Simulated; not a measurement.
# Which arrangement of a defect in β-Ga2O3 is lowest?

Calculated with an electronic-structure code (density functional theory, PAW, plane waves); no spin–orbit coupling unless a column names it. Supercell Ga63SiO96, charge +1, a = 12.277 Å, b = 12.189 Å, c = 11.621 Å, α = 90.00°, β = 103.72°, γ = 90.00°, the single k point (¼, ¼, ¼) without its symmetry partners. All starts hold the same atoms, so total energies compare directly. Each was relaxed with PBEsol in a fixed cell; other functionals are single points on PBEsol atoms.

Starts (places in fractions of the cell):
- start 1: Si started on a Ga site at (0.410, 0.375, 0.602)
- start 2: Si started on a Ga site at (0.659, 0.500, 0.657)

**Question.** Which start is likely to end lowest, and by about how much?

**Answer.** PBEsol: start 1, by 0.58 eV over the next; r²SCAN: start 1, by 0.85 eV over the next; HSE06: start 1, by 0.81 eV over the next.

| start | PBEsol energy above the lowest (eV) | r²SCAN energy above the lowest (eV) | HSE06 energy above the lowest (eV) | moment (μB; PBEsol, HSE06) | nearest atoms at the end (Å) |
| --- | --- | --- | --- | --- | --- |
| start 1 | 0.00 | 0.00 | 0.00 | 0 (no spin) | O 1.66, O 1.66, O 1.66, O 1.67 |
| start 2 | 0.58 | 0.85 | 0.81 | 0 (no spin) | O 1.79, O 1.79, O 1.80, O 1.85 |

The functionals agree on the lowest. By HSE06 the Boltzmann weight of the second against the lowest is about 8e-05 at 1000 K, before site counts and vibrations.

Nearest atoms count from the first placed atom, else from the first vacant site. Each end is a point of small forces, not tested as a minimum, and a lower structure may exist that no start reached.

Timing: 6 timed runs behind this (inputs of 160 atoms) took 7.7 s to 2.8 min of wall time each (median 16 s), on one NVIDIA GB200 or GB300 GPU, with 8 threads of Arm Neoverse V2. Among them: r2SCAN single point (2 runs), 7.7 to 12 s each; HSE06 single point (2 runs), 1.9 to 2.8 min each. Each time covers all that its run computed. The hosts were shared, and the program was a development build.
